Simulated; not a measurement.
input.yaml

```yaml
crystal:
  lattice:
    - [2.4078038219, 0.0, 0.0]
    - [-1.203901911, 2.0852192771, 0.0]
    - [0.0, 0.0, 7.8802774843]
  atoms:
    - { symbol: Ni, position: [0.0, 0.0, 1.0], spin: -0.702 }
    - { symbol: Ni, position: [0.0, 0.0, 0.5], spin: -0.702 }
    - { symbol: Ni, position: [0.3333333333, 0.6666666667, 0.25], spin: -0.71 }
    - { symbol: Ni, position: [0.6666666667, 0.3333333333, 0.75], spin: -0.71 }
hamiltonian:
  xc: rpbe
  pseudopotentials:
    kind: paw
    paw:
      Ni: "pseudopotentials/Ni.paw"
basis:
  ecutwfc: 420
  fft_grid_basis: typed
kpoints:
  mp_grid: { grid: [16, 16, 5], shift: [0, 0, 0] }
magnetization:
  spin_polarized: true
scf:
  occupations: { method: fermi_dirac, width: 0.05 }
  lower_state_search: "off"
output:
  stress: true
```

Terminal output

```
Engine: dft, aarch64-unknown-linux-gnu
Pseudopotentials: kind: paw
Pseudopotential: Ni, paw, valence charge 18, recommended cutoff 420 eV (normal) 
Functional definition: RPBE
  parameter kappa = 0.804
  parameter beta = 0.06672455060314922
  exchange = rpbe_x(kappa = kappa, mu = beta*pi^2/3)
  correlation = pbe_c(beta = beta)
Crystal: 4 atoms, lattice volume = 39.565 Å³
Basis set: ecut = 420 eV, 741 PW (Γ)
Bands: 45, of which v1, the nominal top of the filled ones, is band 36 counted from 1 (35 counted from 0)
Symmetry: 24 space group operations
Space group: P63/mmc (ITA 194), of the structure as read, at distance tolerance 3.4e-5 Å
Magnetic group: BNS 194.263 (UNI 1493), of the structure as read, at distance tolerance 3.4e-5 Å
k-points: 90 of 1280
Non-local potential: Ni, projectors of the file, l = 0: 3, l = 1: 2, l = 2: 3, l = 3: 1
PAW form: soft (Blöchl's): semilocal exchange-correlation on the pseudo side does not see the compensation charge
PAW frozen core: Ni, regenerated for the run's functional, and the local potential with it (the file was generated under x = pbe(κ = 0.804, μ = 0.2195149727645171), c = pbe(β = 0.06672455060314922))
PAW one-centre angular grid: Ni, 590 points (default); XC on 64 Gauss nodes
Initial density: superposition of atomic densities (chi_scale 0.1, normalization cell)
Starting moments: Σ|m| = 2.824 μB on 4 of 4 sites
Initial wavefunctions: pseudopotential atomic-orbital guess
Functional: x = rpbe, c = pbe(β = 0.06672455060314922)
iter 1 solved again at ethr=1.17e-4 eV; its pass at ethr=3.10e-3 eV (dr2=8.44e-2 eV) is discarded
SCF iter   1: F=—  HF=-23378.393394 eV  |F-HF|=—  |Δ(HF+E_count)|=         —  Δρ=1.69e-2 (↑1.51e-2 ↓1.69e-2)  dr2=8.33e-2  dr2_m=2.72e-2  M=-2.372 μB ∫|m|=2.474 μB  β_m=0.30  ethr=1.17e-4  ⟨swp⟩=2.0  Hψ=39552  notcnv=0
spin=Collinear: Kerker preconditioning applied to the charge; magnetization (m = ρ↑ − ρ↓) channel mixes plain (no charge-response kernel on spin).
SCF iter   2: F=—  HF=-23378.421681 eV  |F-HF|=—  |Δ(HF+E_count)|=   2.83e-2  Δρ=1.22e-2 (↑1.09e-2 ↓1.22e-2)  dr2=3.95e-2  dr2_m=1.81e-2  M=-2.368 μB ∫|m|=2.514 μB  β_m=0.30  ethr=1.16e-4  ⟨swp⟩=2.7  Hψ=13108  notcnv=0
SCF iter   3: F=—  HF=-23378.449275 eV  |F-HF|=—  |Δ(HF+E_count)|=   2.76e-2  Δρ=1.44e-2 (↑1.44e-2 ↓9.72e-3)  dr2=1.14e-1  dr2_m=1.81e-2  M=-2.360 μB ∫|m|=2.542 μB  β_m=0.30  ethr=5.49e-5  ⟨swp⟩=2.2  Hψ=12958  notcnv=0
SCF iter   4: F=—  HF=-23378.461377 eV  |F-HF|=—  |Δ(HF+E_count)|=   1.21e-2  Δρ=6.14e-3 (↑4.45e-3 ↓6.14e-3)  dr2=5.07e-3  dr2_m=8.55e-3  M=-2.357 μB ∫|m|=2.569 μB  β_m=0.30  ethr=5.49e-5  ⟨swp⟩=2.6  Hψ=12843  notcnv=0
SCF iter   5: F=—  HF=-23378.465344 eV  |F-HF|=—  |Δ(HF+E_count)|=   3.97e-3  Δρ=4.87e-3 (↑3.73e-3 ↓4.87e-3)  dr2=2.09e-3  dr2_m=6.21e-3  M=-2.357 μB ∫|m|=2.593 μB  β_m=1.00  ethr=7.04e-6  ⟨swp⟩=2.5  Hψ=14438  notcnv=0
SCF iter   6: F=—  HF=-23378.469511 eV  |F-HF|=—  |Δ(HF+E_count)|=   4.17e-3  Δρ=3.00e-3 (↑3.00e-3 ↓1.30e-3)  dr2=7.04e-4  dr2_m=1.60e-3  M=-2.357 μB ∫|m|=2.655 μB  β_m=1.00  ethr=2.90e-6  ⟨swp⟩=2.0  Hψ=16138  notcnv=0
SCF iter   7: F=—  HF=-23378.470656 eV  |F-HF|=—  |Δ(HF+E_count)|=   1.15e-3  Δρ=1.77e-3 (↑1.77e-3 ↓2.59e-4)  dr2=7.22e-4  dr2_m=2.50e-4  M=-2.361 μB ∫|m|=2.679 μB  β_m=1.00  ethr=9.78e-7  ⟨swp⟩=2.0  Hψ=10350  notcnv=0
SCF iter   8: F=—  HF=-23378.472092 eV  |F-HF|=—  |Δ(HF+E_count)|=   1.44e-3  Δρ=9.20e-4 (↑9.20e-4 ↓1.66e-4)  dr2=2.01e-4  dr2_m=6.87e-5  M=-2.365 μB ∫|m|=2.691 μB  β_m=0.30  ethr=9.78e-7  ⟨swp⟩=1.3  Hψ=8128  notcnv=0
Mixer restart at iter 8: flushing history
spin-set hold released at iteration 8 (site moments contracting): the magnetisation degrees of freedom join the quasi-Newton model from the next iteration; the mixer history was flushed
SCF iter   9: F=—  HF=-23378.473512 eV  |F-HF|=—  |Δ(HF+E_count)|=   1.42e-3  Δρ=1.12e-3 (↑1.12e-3 ↓1.75e-4)  dr2=2.47e-4  dr2_m=1.25e-4  M=-2.369 μB ∫|m|=2.698 μB  β_m=0.65  ethr=2.80e-7  ⟨swp⟩=2.1  Hψ=10868  notcnv=0
SCF iter  10: F=—  HF=-23378.475817 eV  |F-HF|=—  |Δ(HF+E_count)|=   2.31e-3  Δρ=5.04e-3 (↑5.04e-3 ↓2.08e-3)  dr2=1.57e-2  dr2_m=1.03e-3  M=-2.379 μB ∫|m|=2.720 μB  β_m=0.36  ethr=2.80e-7  ⟨swp⟩=2.0  Hψ=14978  notcnv=0  recentre
SCF iter  11: F=—  HF=-23378.475106 eV  |F-HF|=—  |Δ(HF+E_count)|=   7.11e-4  Δρ=9.41e-4 (↑9.41e-4 ↓7.50e-4)  dr2=4.14e-4  dr2_m=1.36e-4  M=-2.379 μB ∫|m|=2.718 μB  β_m=0.44  ethr=2.80e-7  ⟨swp⟩=2.0  Hψ=15029  notcnv=0
SCF iter  12: F=—  HF=-23378.475124 eV  |F-HF|=—  |Δ(HF+E_count)|=   1.78e-5  Δρ=4.70e-4 (↑4.70e-4 ↓3.09e-4)  dr2=1.65e-5  dr2_m=5.04e-5  M=-2.382 μB ∫|m|=2.725 μB  β_m=0.53  ethr=2.80e-7  ⟨swp⟩=2.4  Hψ=12617  notcnv=0
SCF iter  13: F=—  HF=-23378.475140 eV  |F-HF|=—  |Δ(HF+E_count)|=   1.58e-5  Δρ=9.06e-5 (↑4.38e-5 ↓9.06e-5)  dr2=3.87e-6  dr2_m=3.99e-7  M=-2.382 μB ∫|m|=2.728 μB  β_m=0.69  ethr=2.29e-8  ⟨swp⟩=2.3  Hψ=14507  notcnv=0
SCF iter  14: F=—  HF=-23378.475139 eV  |F-HF|=—  |Δ(HF+E_count)|=   6.52e-7  Δρ=2.04e-5 (↑1.60e-5 ↓2.04e-5)  dr2=2.72e-7  dr2_m=4.37e-8  M=-2.383 μB ∫|m|=2.728 μB  β_m=0.77  ethr=5.38e-9  ⟨swp⟩=1.6  Hψ=9057  notcnv=0
iter 15 met the thresholds in force, and the SCF goes on: an eigenvalue changes by 0.70 meV, over its tolerance of 0.50 meV (output.eigenvalues, Limitations)
SCF iter  15: F=-23378.475139 eV  HF=-23378.475139 eV  |F-HF|=1.63e-8  |Δ(HF+E_count)|=   2.06e-7  Δρ=1.60e-5 (↑1.60e-5 ↓7.67e-6)  dr2=9.28e-8  dr2_m=8.15e-9  M=-2.383 μB ∫|m|=2.729 μB  β_m=0.89  ethr=1.39e-10  ⟨swp⟩=3.0  Hψ=30433  notcnv=0
SCF iter  16: F=-23378.475139 eV  HF=-23378.475139 eV  |F-HF|=1.24e-8  |Δ(HF+E_count)|=   2.63e-8  Δρ=5.75e-6 (↑5.75e-6 ↓1.10e-6)  dr2=1.35e-8  dr2_m=2.14e-9  M=-2.383 μB ∫|m|=2.729 μB  ethr=1.29e-10  ⟨swp⟩=3.0  Hψ=28231  notcnv=0
SCF 1 converged in 16 iterations: F = -23378.475139 eV  dr2 = 1.35e-8
SCF converged after 16 iterations
an eigenvalue changed by more than its tolerance at an iteration that met the thresholds in force, so the SCF went on 1 time: the last check found none over its tolerance
Magnetization: -2.3828 μB (34.8086 up, 37.1914 down)
Absolute magnetization: 2.7322 μB (∫|ρ↑−ρ↓|, with the PAW one-centre terms)
Spin contamination: 0.0245 ħ² per cell (⟨S²⟩ above its minimum at these occupations)
Per-site moments (μB) at R_I (Å): [(-0.6250937490282237, 0.9932190765350213), (-0.6250937490282236, 0.9932190765350213), (-0.6409459339441822, 0.9932190765350213), (-0.6409459339441822, 0.9932190765350213)]
Free energy (F): -23378.475139 eV
Harris-Foulkes:  -23378.475139 eV  (|F-HF|=1.24e-8)
Internal energy: -23378.422614 eV  (E = F + TS)
E sigma→0 (E₀):  -23378.448876 eV
Entropy (-TS):   -0.052526 eV (-13.131 meV/atom)
Fermi energy:    20.620903 eV
--- Per-component energies (eV) ---
  E_band       = -980.985734
  E_kinetic    = 1136.002767
  E_local      = -13116.714394  (includes V_loc(G=0)·N_el)
  E_nonlocal   = 2538.463230
  E_hartree    = 5498.216516
  E_xc         = -343.198638
  E_vxc        = -442.422324  (∫ρ·V_xc dr)
  E_paw        = -6536.317908  (= ΣΔE_a)
  E_vpaw       = -2092.755824  (= ΣTr[D̂ρ^β])
  E_aug_tail   = 0.002888  (compensation charges beyond the density's cutoff)
  E_ewald      = -12554.699693
  E_core_change = -0.177381  (= ΣΔE_core)
  E_smearing   = -0.052526  (= −TS)
  E_closure    = -0.000000  (closes the sum)
  Σ components = -23378.475139   (vs F -23378.475139, Δ=0.00e0)
--- Stress (GPa, compression-positive) ---
       30.482073       0.000000       0.000000
        0.000000      30.482073       0.000000
        0.000000       0.000000      31.278750
  P = ⅓ Tr σ = 30.7476 GPa (307.476 kbar)
```

Timing: the RPBE equation of state behind this (4 atoms in its input) took 16 s (wall time) on 2 threads of Arm Neoverse V2. The host was shared, and the program was a development build.
